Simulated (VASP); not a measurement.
VS2:

```
V S
1.0
     3.46416    0.00000    0.00000
    -1.73208    3.00005    0.00000
     0.00000    0.00000    5.58840
V S
1 2
Cartesian
  0.0000 0.0000 0.0000
  0.0000 2.0000 1.4083
  1.7321 1.0000 4.1801
```

The cell was built by a generator and isn't the measured one.

```yaml
Program: VASP 6.6.1
Task: relaxation of cell and atoms
Functional: RPBE
Potentials_or_basis: VASP PAW PBE potentials, release 64 (V_sv, S)
Cutoff: 600 eV
k_mesh: 7 × 7 × 4
Occupations: fermi-dirac, width 0.05 eV
Spin: collinear spin, ferromagnetic start
Starting_moments: "[2.0, 0.0, 0.0] μB"
```

At the start: pressure -5.5 GPa; volume 19.36 Å³/atom.

Question: Where does the relaxation end?

Answer: Over 18 steps the energy falls by 104.0 meV/atom and the volume is 21.73 Å³/atom (+12.2 %); space group P-3m1 (No. 164, to 0.05 Å); moment 0.71 μB per cell.

The path:
```
step  energy change (eV)  largest force (eV/Å)  pressure (GPa)  volume (Å³)
   1              0.0000                0.6590           -5.52        58.08
   2             -0.0843                0.6251            4.96        52.62
   3             -0.1053                0.1679            1.37        54.22
   4             -0.1582                0.0047            0.58        54.19
   5             -0.1771                0.8163           -0.34        53.76
   6             -0.2050                0.3704           -0.21        54.04
   7             -0.2064                0.4665           -0.28        53.99
   8             -0.2210                0.1987            2.00        53.67
   9             -0.2211                0.1685            2.26        53.63
  10             -0.2373                0.1741            1.84        54.54
  11             -0.2738                0.1723            0.77        57.30
  12             -0.3077                0.0802           -0.29        62.95
  13             -0.3098                0.0582           -0.51        64.47
  14             -0.3099                0.0500           -0.54        64.88
  15             -0.3102                0.1582            0.84        64.91
  16             -0.3114                0.0594            0.18        64.90
  17             -0.3120                0.0235            0.09        65.28
  18             -0.3121                0.0004            0.11        65.18
```

Final structure:
```cif
data_structure
_symmetry_space_group_name_H-M 'P 1'
_symmetry_Int_Tables_number 1
_cell_length_a 3.2319
_cell_length_b 3.2319
_cell_length_c 7.2059
_cell_angle_alpha 90.000
_cell_angle_beta 90.000
_cell_angle_gamma 120.000
_cell_volume 65.18
loop_
_atom_site_label
_atom_site_type_symbol
_atom_site_fract_x
_atom_site_fract_y
_atom_site_fract_z
_atom_site_occupancy
V1 V 0.00000 0.00000 0.00000 1
S1 S 0.33333 0.66667 0.20341 1
S2 S 0.66667 0.33333 0.79659 1
```

Caveat: the PAW data sets were made with another functional, which shifts forces and pressure a little; this functional lacks dispersion, which binds the layers, so the pressure and a relaxed spacing across them are unreliable.

Cost: the RPBE cell relaxation behind this (3 atoms in its input) needed 16 min on one MPI rank of Intel Xeon Platinum 8488C (Sapphire Rapids). Launch command: `mpirun -np 1 vasp_std > vasp.out`. The host was shared with other jobs, which can slow a run.
